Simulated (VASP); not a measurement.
Write the native input for VASP 6.6.1 that does the following.

```yaml
Task: single point
Functional: HSE06
Potentials_or_basis: VASP PAW PBE potentials, release 64 (Sr_sv, Te)
Cutoff: 520 eV
k_mesh: 4 × 4 × 4
Occupations: gaussian, width 0.01 eV
Spin: no spin polarisation
Dipole_correction: no
Exchange_at_q_=_0: truncated
Grid_for_exact_exchange_PRECFOCK: Normal
Screening_parameter: 0.2079 1/A
Further_INCAR_settings: ALGO = Normal; EDIFF = 1e-07; NBANDS = 15
```

The system is SrTe.

```
Sr Te
1.0
     0.00000    3.48955    3.35276
     3.48955    0.00000    3.35276
     3.48955    3.48955    0.00000
Sr Te
1 1
Direct
  0.00000 0.00000 0.00000
  0.50000 0.50000 0.50000
```

The cell was built by a generator and needn't be a form met in nature.

The cell isn't the ideal one: biaxial_xy strain +4.1%.

The input as run:

POSCAR

```
SrTe
1.0
    0.0000000000      3.4895507403      3.3527582055
    3.4895507403      0.0000000000      3.3527582055
    3.4895507403      3.4895507403      0.0000000000
Sr Te
1 1
Direct
    0.0000000000      0.0000000000      0.0000000000
    0.5000000000      0.5000000000      0.5000000000
```

INCAR.step1

```
PREC = Accurate
ENCUT = 520
EDIFF = 1E-5
ISMEAR = 0
SIGMA = 0.01
LREAL = F
LASPH = T
NELM = 100
ALGO = Normal
ISIF = 2
LWAVE = T
LCHARG = F
GGA = PE
NBANDS = 15
```

INCAR.step2

```
PREC = Accurate
ENCUT = 520
EDIFF = 1E-7
ISMEAR = 0
SIGMA = 0.01
LREAL = F
LASPH = T
NELM = 100
ALGO = Normal
ISIF = 2
LWAVE = F
LCHARG = F
GGA = PE
LHFCALC = T
HFSCREEN = 0.2079
PRECFOCK = Normal
ISTART = 1
NBANDS = 15
```

KPOINTS

```
regular mesh
0
Gamma
  4 4 4
```

Potentials or basis: VASP PAW PBE potentials, release 64 (Sr_sv, Te).

Launch:

```console
$ cat potpaw_PBE.64/Sr_sv/POTCAR potpaw_PBE.64/Te/POTCAR > POTCAR
$ cp INCAR.step1 INCAR
$ mpirun -np 1 vasp_std > vasp.out
$ cp INCAR.step2 INCAR
$ mpirun -np 1 vasp_std > vasp.out
```

It gave:

| Quantity | Value |
| --- | --- |
| Pressure | -2.3 GPa |
| Band gap on the k mesh | 2.67 eV, indirect (least direct gap 3.14 eV) |

Caveat: the PAW data sets were made with another functional, which shifts forces and pressure a little; spin-orbit coupling is left out, which moves the levels of the heavy elements.

Wall time 33 min on 1 thread of AMD EPYC 7R43 64-Core Processor (Zen 3) (shared host), peak memory 0.29 GiB.
